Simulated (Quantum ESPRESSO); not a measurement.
# ZnO (P6_3mc): phonons against volume, part 2 of 9

Which modes of ZnO drive its thermal expansion?

Quantum ESPRESSO 7.5; DFT LDA, scalar-relativistic, plane waves, GBRV ultrasoft pseudopotentials.

So far. Step 2 (Probe on a coarse mesh): The start is under -6.6 GPa at this level and looks like an insulator or semiconductor on this mesh.

## Step 3: Relaxation

The vibrations must be taken about the equilibrium of this functional, not about the starting cell, so the structure is relaxed.

relax.in reads:

```
 &control
    calculation='vc-relax',
    prefix='x',
    outdir='./tmp',
    pseudo_dir='./pseudo',
    tprnfor=.true.,
    tstress=.true.,
    forc_conv_thr=2.0d-05,
    etot_conv_thr=1.0d-07,
    nstep=40,
 /
 &system
    ibrav=0,
    nat=4,
    ntyp=2,
    ecutwfc=45.0,
    ecutrho=270.0,
    occupations='fixed',
    nbnd=28,
 /
 &electrons
    conv_thr=1.0d-11,
    mixing_beta=0.7,
    electron_maxstep=100,
 /
 &ions
 /
 &cell
    press_conv_thr=0.1,
 /
ATOMIC_SPECIES
 Zn     65.3800  Zn.upf
 O      15.9990  O.upf
CELL_PARAMETERS angstrom
     3.249308000    0.000000000    0.000000000
    -1.624654000    2.813983273    0.000000000
     0.000000000    0.000000000    5.205709000
ATOMIC_POSITIONS crystal
 Zn     0.333333333   0.666666667   0.500000000
 Zn     0.666666667   0.333333333   0.000000000
 O      0.666666667   0.333333333   0.379010000
 O      0.333333333   0.666666667   0.879010000
K_POINTS automatic
 9 9 6 0 0 0
```

Launch:

```bash
$ OMP_NUM_THREADS=1 mpirun -n 8 pw.x -nk 8 -in relax.in > relax.out
```

The program printed:

```text
[banner, memory and clock lines left out]
Program PWSCF v.7.5

     Message from routine setup:
     using ibrav=0 with symmetry is DISCOURAGED, use correct ibrav instead

     G-vector sticks info

     bravais-lattice index     =            0
     lattice parameter (alat)  =       6.1403  a.u.
     unit-cell volume          =     321.2099 (a.u.)^3
     number of atoms/cell      =            4
     number of atomic types    =            2
     number of electrons       =        52.00
     number of Kohn-Sham states=           28
     kinetic-energy cutoff     =      45.0000  Ry
     charge density cutoff     =     270.0000  Ry
     scf convergence threshold =      1.0E-11
     mixing beta               =       0.7000
     number of iterations used =            8  plain     mixing
     energy convergence thresh.=      1.0E-07
     force convergence thresh. =      2.0E-05
     press convergence thresh. =      1.0E-01
     Exchange-correlation= SLA  PZ   NOGX NOGC
                           (   1   1   0   0   0   0   0)
     nstep                     =           40

     celldm(1)=   6.140302  celldm(2)=   0.000000  celldm(3)=   0.000000
     celldm(4)=   0.000000  celldm(5)=   0.000000  celldm(6)=   0.000000

     crystal axes: (cart. coord. in units of alat)
               a(1) = (   1.000000   0.000000   0.000000 )
               a(2) = (  -0.500000   0.866025   0.000000 )
               a(3) = (   0.000000   0.000000   1.602098 )

     reciprocal axes: (cart. coord. in units 2 pi/alat)
               b(1) = (  1.000000  0.577350 -0.000000 )
               b(2) = (  0.000000  1.154701  0.000000 )
               b(3) = (  0.000000 -0.000000  0.624182 )

     PseudoPot. # 1 for Zn read from file:
     ./pseudo/Zn.upf
     Pseudo is Ultrasoft, Zval = 20.0
     Using radial grid of  943 points,  6 beta functions with:
                l(1) =   0
                l(2) =   0
                l(3) =   1
                l(4) =   1
                l(5) =   2
                l(6) =   2
     Q(r) pseudized with  8 coefficients,  rinner =    1.100   1.100   1.100
                                                       1.100   1.100

     PseudoPot. # 2 for O  read from file:
     ./pseudo/O.upf
     Pseudo is Ultrasoft + core correction, Zval =  6.0
     Using radial grid of  737 points,  5 beta functions with:
                l(1) =   0
                l(2) =   0
                l(3) =   1
                l(4) =   1
                l(5) =   2
     Q(r) pseudized with  8 coefficients,  rinner =    0.900   0.900   0.900
                                                       0.900   0.900

     atomic species   valence    mass     pseudopotential
     Zn               20.00    65.38000     Zn( 1.00)
     O                 6.00    15.99900     O ( 1.00)

     12 Sym. Ops. (no inversion) found ( 6 have fractional translation)

   Cartesian axes

     site n.     atom                  positions (alat units)
         1        Zn     tau(   1) = (  -0.0000000   0.5773503   0.8010489  )
         2        Zn     tau(   2) = (   0.5000000   0.2886751   0.0000000  )
         3        O      tau(   3) = (   0.5000000   0.2886751   0.6072111  )
         4        O      tau(   4) = (  -0.0000000   0.5773503   1.4082599  )

     number of k points=    48
                       cart. coord. in units 2pi/alat
        k(    1) = (   0.0000000   0.0000000   0.0000000), wk =   0.0041152
        k(    2) = (   0.0000000   0.0000000   0.1040303), wk =   0.0082305
        k(    3) = (   0.0000000   0.0000000   0.2080605), wk =   0.0082305
        k(    4) = (   0.0000000   0.0000000  -0.3120908), wk =   0.0041152
        k(    5) = (   0.0000000   0.1283001   0.0000000), wk =   0.0246914
        k(    6) = (   0.0000000   0.1283001   0.1040303), wk =   0.0493827
        k(    7) = (   0.0000000   0.1283001   0.2080605), wk =   0.0493827
        k(    8) = (   0.0000000   0.1283001  -0.3120908), wk =   0.0246914
        k(    9) = (   0.0000000   0.2566001   0.0000000), wk =   0.0246914
        k(   10) = (   0.0000000   0.2566001   0.1040303), wk =   0.0493827
        k(   11) = (   0.0000000   0.2566001   0.2080605), wk =   0.0493827
        k(   12) = (   0.0000000   0.2566001  -0.3120908), wk =   0.0246914
        k(   13) = (   0.0000000   0.3849002   0.0000000), wk =   0.0246914
        k(   14) = (   0.0000000   0.3849002   0.1040303), wk =   0.0493827
        k(   15) = (   0.0000000   0.3849002   0.2080605), wk =   0.0493827
        k(   16) = (   0.0000000   0.3849002  -0.3120908), wk =   0.0246914
[...]
Dense  grid:    24045 G-vectors     FFT dimensions: (  36,  36,  54)

     Smooth grid:    13093 G-vectors     FFT dimensions: (  27,  27,  48)

     Check: negative core charge=   -0.000003

     Initial potential from superposition of free atoms

     starting charge      51.9998, renormalised to      52.0000
     Starting wfcs are   34 randomized atomic wfcs

     per-process dynamical memory:    30.0 Mb

     Self-consistent Calculation

     iteration #  1     ecut=    45.00 Ry     beta= 0.70
     Davidson diagonalization with overlap
     ethr =  1.00E-02,  avg # of iterations =  2.0

     total energy              =    -986.76983706 Ry
     estimated scf accuracy    <       0.81901577 Ry

     iteration #  2     ecut=    45.00 Ry     beta= 0.70
     Davidson diagonalization with overlap
     ethr =  1.58E-03,  avg # of iterations =  3.6

     total energy              =    -986.91575864 Ry
     estimated scf accuracy    <       1.50848974 Ry

     iteration #  3     ecut=    45.00 Ry     beta= 0.70
     Davidson diagonalization with overlap
     ethr =  1.58E-03,  avg # of iterations =  2.0

     total energy              =    -987.19037064 Ry
     estimated scf accuracy    <       0.00708352 Ry

     iteration #  4     ecut=    45.00 Ry     beta= 0.70
     Davidson diagonalization with overlap
     ethr =  1.36E-05,  avg # of iterations =  4.9

     total energy              =    -987.19329288 Ry
     estimated scf accuracy    <       0.00403556 Ry

     iteration #  5     ecut=    45.00 Ry     beta= 0.70
     Davidson diagonalization with overlap
     ethr =  7.76E-06,  avg # of iterations =  2.0

     total energy              =    -987.19374307 Ry
     estimated scf accuracy    <       0.00040172 Ry

     iteration #  6     ecut=    45.00 Ry     beta= 0.70
     Davidson diagonalization with overlap
     ethr =  7.73E-07,  avg # of iterations =  2.0

     total energy              =    -987.19377090 Ry
     estimated scf accuracy    <       0.00002674 Ry

     iteration #  7     ecut=    45.00 Ry     beta= 0.70
[...]
Cartesian axes

     site n.     atom                  positions (alat units)
         1        Zn     tau(   1) = (  -0.0000000   0.5667193   0.7939180  )
         2        Zn     tau(   2) = (   0.4907933   0.2833596   0.0004705  )
         3        O      tau(   3) = (   0.4907933   0.2833596   0.6009785  )
         4        O      tau(   4) = (  -0.0000000   0.5667193   1.3944260  )

     number of k points=    48
                       cart. coord. in units 2pi/alat
[...]
k(   41) = (   0.2263909   0.5228273   0.0000000), wk =   0.0493827
        k(   42) = (   0.2263909   0.5228273   0.1050269), wk =   0.0987654
        k(   43) = (   0.2263909   0.5228273   0.2100538), wk =   0.0987654
        k(   44) = (   0.2263909   0.5228273  -0.3150807), wk =   0.0493827
        k(   45) = (   0.3395863   0.5881807   0.0000000), wk =   0.0082305
        k(   46) = (   0.3395863   0.5881807   0.1050269), wk =   0.0164609
        k(   47) = (   0.3395863   0.5881807   0.2100538), wk =   0.0164609
        k(   48) = (   0.3395863   0.5881807  -0.3150807), wk =   0.0082305

     Dense  grid:    23031 G-vectors     FFT dimensions: (  32,  32,  54)

     Smooth grid:    12479 G-vectors     FFT dimensions: (  25,  25,  48)

     Check: negative core charge=   -0.000003

     Initial potential from superposition of free atoms

     starting charge      51.9998, renormalised to      52.0000
     Starting wfcs are   34 randomized atomic wfcs

     per-process dynamical memory:    39.8 Mb

     Self-consistent Calculation

[...]
total energy              =    -987.19666993 Ry
[...]
iteration #  8     ecut=    45.00 Ry     beta= 0.70
     Davidson diagonalization with overlap
     ethr =  8.00E-09,  avg # of iterations =  2.0

     total energy              =    -987.19667041 Ry
     estimated scf accuracy    <       0.00000012 Ry

     iteration #  9     ecut=    45.00 Ry     beta= 0.70
     Davidson diagonalization with overlap
     ethr =  2.32E-10,  avg # of iterations =  2.2

     total energy              =    -987.19667045 Ry
     estimated scf accuracy    <          5.7E-09 Ry

     iteration # 10     ecut=    45.00 Ry     beta= 0.70
     Davidson diagonalization with overlap
     ethr =  1.09E-11,  avg # of iterations =  2.0

     total energy              =    -987.19667045 Ry
     estimated scf accuracy    <          4.1E-09 Ry

     iteration # 11     ecut=    45.00 Ry     beta= 0.70
     Davidson diagonalization with overlap
     ethr =  7.88E-12,  avg # of iterations =  2.0

     total energy              =    -987.19667045 Ry
     estimated scf accuracy    <          2.5E-10 Ry

     iteration # 12     ecut=    45.00 Ry     beta= 0.70
     Davidson diagonalization with overlap
     ethr =  4.78E-13,  avg # of iterations =  2.0

     total energy              =    -987.19667045 Ry
     estimated scf accuracy    <          4.0E-12 Ry

     iteration # 13     ecut=    45.00 Ry     beta= 0.70
     Davidson diagonalization with overlap
     ethr =  1.00E-13,  avg # of iterations =  1.0

     total energy              =    -987.19667045 Ry
     estimated scf accuracy    <          2.0E-13 Ry

     iteration # 14     ecut=    45.00 Ry     beta= 0.70
     Davidson diagonalization with overlap
     ethr =  1.00E-13,  avg # of iterations =  1.0

     total energy              =    -987.19667045 Ry
     estimated scf accuracy    <          1.1E-13 Ry

     iteration # 15     ecut=    45.00 Ry     beta= 0.70
     Davidson diagonalization with overlap
     ethr =  1.00E-13,  avg # of iterations =  1.0

     End of self-consistent calculation

[...]
k =-0.0000-0.0000 0.1050 (  1569 PWs)   bands (ev):

[...]
k =-0.0000-0.0000 0.2101 (  1563 PWs)   bands (ev):

[...]
k = 0.0000 0.5228-0.3151 (  1562 PWs)   bands (ev):

[...]
k = 0.1132 0.1961-0.3151 (  1576 PWs)   bands (ev):

[...]
k = 0.1132 0.3268-0.3151 (  1566 PWs)   bands (ev):

[...]
k = 0.1132 0.4575-0.3151 (  1552 PWs)   bands (ev):

[...]
k = 0.1132 0.5882-0.3151 (  1558 PWs)   bands (ev):

[...]
k = 0.2264 0.3921 0.1050 (  1557 PWs)   bands (ev):

[...]
k = 0.2264 0.3921 0.2101 (  1567 PWs)   bands (ev):

[...]
k = 0.2264 0.3921-0.3151 (  1560 PWs)   bands (ev):

[...]
k = 0.2264 0.5228 0.0000 (  1555 PWs)   bands (ev):

  -113.5088-113.5087 -68.1713 -68.1705 -68.1704 -68.1700 -68.1695 -68.1688
[...]
7.4979   7.7195  15.7965  16.6734

          k = 0.2264 0.5228 0.1050 (  1554 PWs)   bands (ev):

  -113.5088-113.5087 -68.1714 -68.1709 -68.1702 -68.1698 -68.1694 -68.1688
[...]
7.4615   7.7571  15.7407  16.6136

          k = 0.2264 0.5228 0.2101 (  1554 PWs)   bands (ev):

  -113.5088-113.5087 -68.1716 -68.1713 -68.1699 -68.1696 -68.1692 -68.1690
[...]
7.3989   7.8918  15.7313  16.3542

          k = 0.2264 0.5228-0.3151 (  1554 PWs)   bands (ev):

  -113.5088-113.5088 -68.1716 -68.1716 -68.1696 -68.1696 -68.1691 -68.1691
[...]
7.7860   7.7860  15.9653  15.9653

          k = 0.3396 0.5882 0.0000 (  1572 PWs)   bands (ev):

  -113.5088-113.5088 -68.1709 -68.1709 -68.1702 -68.1700 -68.1700 -68.1692
    -7.9945  -7.9945   3.0758   3.5094   3.5094   3.8277   4.1740   4.1740
     4.3625   4.5241   4.5307   4.5307   5.2144   5.5234   5.5234   7.1086
     7.1086   7.3072  17.0392  17.0397

          k = 0.3396 0.5882 0.1050 (  1554 PWs)   bands (ev):

  -113.5088-113.5088 -68.1710 -68.1710 -68.1701 -68.1697 -68.1697 -68.1692
    -7.9911  -7.9911   3.1044   3.3903   3.3903   3.7239   4.0683   4.0683
     4.3838   4.5156   4.7124   4.7124   5.3822   5.4707   5.4707   7.1658
     7.2878   7.2878  17.0656  17.0664

          k = 0.3396 0.5882 0.2101 (  1554 PWs)   bands (ev):

  -113.5088-113.5088 -68.1714 -68.1714 -68.1700 -68.1694 -68.1694 -68.1694
    -7.9843  -7.9843   3.1725   3.1725   3.1901   3.5220   3.9923   3.9923
     4.4205   4.4920   4.9448   4.9448   5.3609   5.3609   5.7889   6.7917
     7.6340   7.6340  17.1570  17.2190

          k = 0.3396 0.5882-0.3151 (  1566 PWs)   bands (ev):

  -113.5088-113.5088 -68.1715 -68.1715 -68.1698 -68.1698 -68.1693 -68.1693
    -7.9809  -7.9809   3.0748   3.0748   3.3321   3.3321   3.9724   3.9724
     4.4581   4.4581   5.0630   5.0630   5.2825   5.2825   6.2951   6.2951
     7.8041   7.8041  17.0975  17.0975

     highest occupied, lowest unoccupied level (ev):     9.1770    9.9841

!    total energy              =    -987.19667045 Ry
     estimated scf accuracy    <          3.1E-14 Ry

     The total energy is the sum of the following terms:
     one-electron contribution =    -792.17790344 Ry
     hartree contribution      =     418.11807489 Ry
     xc contribution           =     -97.71299938 Ry
     ewald contribution        =    -515.42384252 Ry

     convergence has been achieved in  15 iterations

     Forces acting on atoms (cartesian axes, Ry/au):

     atom    1 type  1   force =    -0.00000000   -0.00000000   -0.00000140
     atom    2 type  1   force =     0.00000000    0.00000000   -0.00000140
     atom    3 type  2   force =     0.00000000    0.00000000    0.00000140
     atom    4 type  2   force =     0.00000000    0.00000000    0.00000140

     Total force =     0.000003     Total SCF correction =     0.000000

     Computing stress (Cartesian axis) and pressure

          total   stress  (Ry/bohr**3)                   (kbar)     P=        1.35
   0.00000945  -0.00000000   0.00000000            1.39       -0.00        0.00
  -0.00000000   0.00000945   0.00000000           -0.00        1.39        0.00
   0.00000000   0.00000000   0.00000854            0.00        0.00        1.26

     XML data file, charge density, pseudopotentials, collected wavefunctions
```

It took 46 s on 8 MPI ranks of Arm Neoverse V2, shared host; 6.1 min of CPU time.

The steps of the relaxation:

```
step  energy less that of the first step (eV)  largest force (eV/Å)  volume (Å³)
   1                                   0.0000                0.0550        47.60
   2                                  -0.0453                0.0214        45.98
   3                                  -0.0487                0.0096        45.37
   4                                  -0.0488                0.0104        45.42
   5                                  -0.0488                0.0116        45.44
   6                                  -0.0489                0.0114        45.45
   7                                  -0.0489                0.0069        45.45
   8                                  -0.0489                0.0026        45.43
   9                                  -0.0489                0.0003        45.43
  10                                  -0.0489                0.0000        45.43
  11                                  -0.0393                0.0000        45.43
```

```
conventional cell, symmetrised  before  after  change
                         a (Å)   3.249  3.189  -1.8 %
                         b (Å)   3.249  3.189  -1.8 %
                         c (Å)   5.206  5.156  -0.9 %
              volume (Å³/atom)   11.90  11.36  -4.6 %
```

This step gave:

```
volume per atom   : 11.36 Å³
pressure          : 0.1347 GPa
gap on the k-mesh : 0.8071 eV
```

After the last step pw.x solved the final cell once more on a basis chosen for it, which moves the energy without moving the atoms.

[end of part 2 of 9]

[Logs are printed without paths, hosts, clocks, repeated set-up lines and the standing remarks that a program may print on its own settings, such as how far it seeks lower states.]

[Hosts, paths, dates, database ids (printed as entryN), source tags and the programs' standing remarks are cut or masked in the printed files.]

[A step with changed settings may run another functional than the one named; its input shows which.]

[Of the runs on displaced cells, only some may be shown.]
